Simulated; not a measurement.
Slab of rocksalt MgO (100), 2 layers

The slab is cut from the rocksalt crystal, which needn't be the stable phase, as relaxed on PAW files (9.62 Å³/atom), with 16 Å of vacuum and a dipole correction:

```xyz
4
Lattice="3.0079 0.0000 0.0000 0.0000 3.0079 0.0000 0.0000 0.0000 18.1269" Properties=species:S:1:pos:R:3 pbc="T T T"
Mg    0.0000    0.0000    8.0000
O     1.5040    1.5040    8.0000
Mg    1.5040    1.5040   10.1269
O     0.0000    0.0000   10.1269
```

Level of theory: DFT with PBE, scalar-relativistic, in the program; a Γ-centred 10×10×1 k mesh, Fermi–Dirac smearing of 0.02 eV, no spin polarisation. LAPW: all electrons, basis error target 1 meV/atom; PAW: frozen-core files, cutoff 420 eV.

The bulk energy comes from a cell in the slab's orientation on a 10×10×7 mesh. The surface energy is (E(slab) − N·E(bulk))/2A at zero smearing, the mean of both faces; thin slabs carry quantum-size effects.

Q: As cut, the LAPW slab lies 1.022 eV above 4 atoms of bulk. What surface energy is that?

A: Over two faces of 9.05 Å² it is 56.5 meV/Å², and times 16.02 J/m² per eV/Å² that gives γ = 0.905 J/m².

Q: What do relaxation and the other method give?

A: 

| method | γ as cut (J/m²) | γ relaxed (J/m²) |
| --- | --- | --- |
| LAPW | 0.905 | 0.882 |
| PAW | 0.903 | 0.879 |

Q: How do the spacings between the planes relax?

A: From the bottom face up: d12 0.0 % of 2.127 Å. The outer plane rumples by 0.060 Å.

Q: Where do the band edges lie?

A: On the k mesh: gap 3.30 eV, valence top 5.27 eV below the vacuum level.

Q: What changes if the images along the normal are cut off in place of the dipole correction?

A: LAPW then gives: gap 3.30 eV, valence top 5.27 eV below the vacuum level; PAW: gap 3.30 eV, valence top 5.27 eV below the vacuum level.

Q: What changes if the vacuum is set to 11 Å?

A: LAPW then gives: gap 3.28 eV, valence top 5.27 eV below the vacuum level; PAW: gap 3.28 eV, valence top 5.27 eV below the vacuum level. The program warns that the vacuum is too thin.

Cost: 10 timed runs behind this (inputs of 4 atoms) took 2.7 to 69 s of wall time each (median 23 s), on one thread of Intel Xeon Platinum 8259CL (Skylake/Cascade Lake). Launch command: `dft run input.yaml --threads 1 --pin off --max-ram 3584MiB --backend cpu --events-out ev --progress --plain --runs-dir out`. The hosts were shared with other jobs. The program was a development build.
